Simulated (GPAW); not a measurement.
Here is a GPAW 26.7.0 calculation.

run.py

```python
from ase import Atoms
from ase.dft.bandgap import bandgap
from ase.io import write
from ase.units import Bohr, GPa
from gpaw import GPAW, PW
from gpaw.elf import elf_from_dft_calculation

atoms = Atoms(['Cu', 'O'],
              cell=[[2.8363251093, 0.0, 0.0],
                    [-1.4181625547, 2.4563295981, 0.0],
                    [0.0, 0.0, 2.76811278]],
              scaled_positions=[[0.0, 0.0, 0.0],
                                [0.6666666667, 0.3333333333, 0.5]],
              pbc=True)

calc = GPAW(mode=PW(800),
            xc='PBE',
            kpts={'size': (11, 11, 10), 'gamma': True},
            occupations={'name': 'fermi-dirac', 'width': 0.05},
            nbands=19,
            convergence={'density': 1e-05, 'energy': 1e-05},
            maxiter=150,
            txt='gpaw.txt')
atoms.calc = calc
energy = atoms.get_potential_energy()
forces = atoms.get_forces()
stress = atoms.get_stress()
calc.write('gs.gpw')
write('result.traj', atoms)
print(f'Energy: {energy:.6f} eV')
print('Forces (eV/A):')
print(forces.round(4))
print('Stress (GPa):', (stress / GPa).round(3))
print('Fermi level:', round(calc.get_fermi_level(), 4), 'eV')
print(f'Gap: {bandgap(calc)[0]:.4f} eV, direct: {bandgap(calc, direct=True)[0]:.4f} eV')

# fields on the real-space grid
write('density.cube', atoms, data=calc.get_pseudo_density() * Bohr**3)
write('potential.cube', atoms, data=calc.get_electrostatic_potential())
write('elf.cube', atoms, data=elf_from_dft_calculation(calc).data)
```

Potentials or basis: GPAW PAW data sets (gpaw-data 1.2.1), pw.

Run with:

```console
$ OMP_NUM_THREADS=1 python run.py
```

Q: Predict the pressure.

A: 0.6 GPa.

Q: Predict the band gap on the k mesh.

A: None (metal or under the smearing width).

Stress tensor (GPa, compression positive):
```
 3.91  0.00  0.00
 0.00  3.91  0.00
 0.00  0.00 -5.90
```

Caveat: with this Cu data set, volumes or pressures lay over 1.5 % or 2 GPa off other programs in two to four cells of ten; an odd number of electrons without spin polarisation forces a metal; a magnetic or distorted state may lie lower; the run has no spin polarisation; semilocal functionals often make such compounds metallic where correlation or magnetic order opens a gap, which also shifts bond lengths. With open d or f shells a metallic result of PBE can be an artefact of self-interaction; +U or a hybrid may open a gap.

Timing: the PBE single point behind this (2 atoms in its input) took 32 s (wall time) on one thread of Arm Neoverse V1. The host was shared, so the time is rough.
